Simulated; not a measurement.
All numbers below come from DFT PBE, scalar-relativistic, plane waves, PAW. All cells share a 420 eV cutoff and Γ-centred k meshes spaced at most about 0.3 Å⁻¹ (about 0.25 or finer for metals, 2π included). No spin polarisation.

All energies are static (0 K, no zero-point motion).

Two forms of Bi3F were relaxed alike.

1.

```xyz
4
Lattice="-2.4059 2.4059 4.5408 2.4059 -2.4059 4.5408 2.4059 2.4059 -4.5408" Properties=species:S:1:pos:R:3 pbc="T T T"
Bi    0.0000    0.0000    4.5408
Bi    2.4059    0.0000    2.2704
Bi    0.0000    2.4059    2.2704
F     0.0000    0.0000    0.0000
```

2.

```xyz
4
Lattice="3.7587 0.0000 0.0000 0.0000 3.7587 0.0000 0.0000 0.0000 7.2960" Properties=species:S:1:pos:R:3 pbc="T T T"
Bi    1.8794    1.8794    1.5849
Bi    1.8794    1.8794    5.7110
Bi    0.0000    0.0000    3.6480
F     0.0000    0.0000    0.0000
```

Question: Which would you expect to be lower, and how large is the difference?

Answer: Cell 2 is lower, by 16 meV/atom. Cell 1 has space group I4/mmm (No. 139), 26.3 Å³/atom and no gap on its mesh; cell 2 has space group P4/mmm (No. 123), 25.8 Å³/atom and no gap. Counting Bi atoms around F (those within 1.25 times the shortest such distance or 1.15 times the sum of covalent radii; a plus sign parts nearer from farther groups; the shortest distance is added where it is long for a bond), cell 1 has F 12 from 3.3 Å and cell 2 has F 8+2 from 3.1 Å. In cell 1, Bi on a site of symmetry 4/mmm is surrounded by 8 Bi at 3.31 Å and 4 F at 3.40 Å; Bi on a site of symmetry -4m2 is surrounded by 4 F at 3.31 Å and 8 Bi at 3.31–3.40 Å; around F lie 12 Bi at 3.31–3.40 Å (long contacts). In cell 2, Bi on a site of symmetry 4mm has 4 F at 3.09 Å, 1 Bi at 3.17 Å and 4 Bi at 3.36 Å; Bi on a site of symmetry 4/mmm is surrounded by 8 Bi at 3.36 Å, 2 F at 3.65 Å and 4 Bi at 3.76 Å; F is surrounded by 8 Bi at 3.09 Å, 2 Bi at 3.65 Å and 4 F at 3.76 Å (long contacts). Both come from invented guesses.

The k mesh leaves some 4 meV/atom of noise in the energy of each metallic cell. Spin–orbit coupling, which can matter for Bi, is left out. Cells relaxed within their symmetry can be saddle points.
